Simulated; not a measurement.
Competing defect configurations in spinel MgGa2O4, charge +2

Calculated with an electronic-structure code (density functional theory, PAW, plane waves); no spin–orbit coupling unless a column names it. Supercell Mg9Ga16O32, charge +2, a = 8.360 Å, b = 8.360 Å, c = 8.360 Å, α = 90.00°, β = 90.00°, γ = 90.00°, the single k point (¼, ¼, ¼) without its symmetry partners. All starts hold the same atoms, so total energies compare directly. Each was relaxed with PBEsol in a fixed cell; other functionals are single points on PBEsol atoms.

Starts (places in fractions of the cell):
- start 1: Mg started on a Ga site and Ga started in the widest void, 2.49 Å apart on the ideal sites at (0.500, 0.500, 0.500; 0.500, 0.710, 0.290)
- start 2: Mg started at a second open point at (0.620, 0.381, 0.130)

**Question.** Which start is likely to end lowest, and by about how much?

**Answer.** PBEsol: start 1, by 1.09 eV over the next; HSE06: start 1, by 1.09 eV over the next.

```csv
start,PBEsol energy above the lowest (eV),HSE06 energy above the lowest (eV),"moment (μB; PBEsol, HSE06)",nearest atoms at the end (Å)
start 1,0.00,0.00,0 (no spin),"O 2.04, O 2.04, O 2.04, O 2.14"
start 2,1.09,1.09,0 (no spin),"O 1.85, O 1.85, O 1.93, O 1.94"
```

The functionals agree on the lowest. By HSE06 the Boltzmann weight of the second against the lowest is about 3e-06 at 1000 K, before site counts and vibrations. In start 1 an atom moved over 1.2 Å, so the end is another structure than the start's name says.

Nearest atoms count from the first placed atom, else from the first vacant site. Each end is a point of small forces, not tested as a minimum, and a lower structure may exist that no start reached.

Wall time of the runs with 57 atoms in the input: PBEsol relaxation (2 runs), 20 to 99 s each; HSE06 single point (2 runs), 88 s to 3.4 min each. They ran on 8 threads of Intel Xeon 6975P-C or Intel Xeon Platinum 8259CL. Launch command: `dft run in.yaml --threads 8 --pin off --max-ram 13300MiB --runs-dir r --events-out ev --progress --plain`. The times give a sense of scale, and aren't a controlled comparison. The hosts were shared, and the program was a development build.
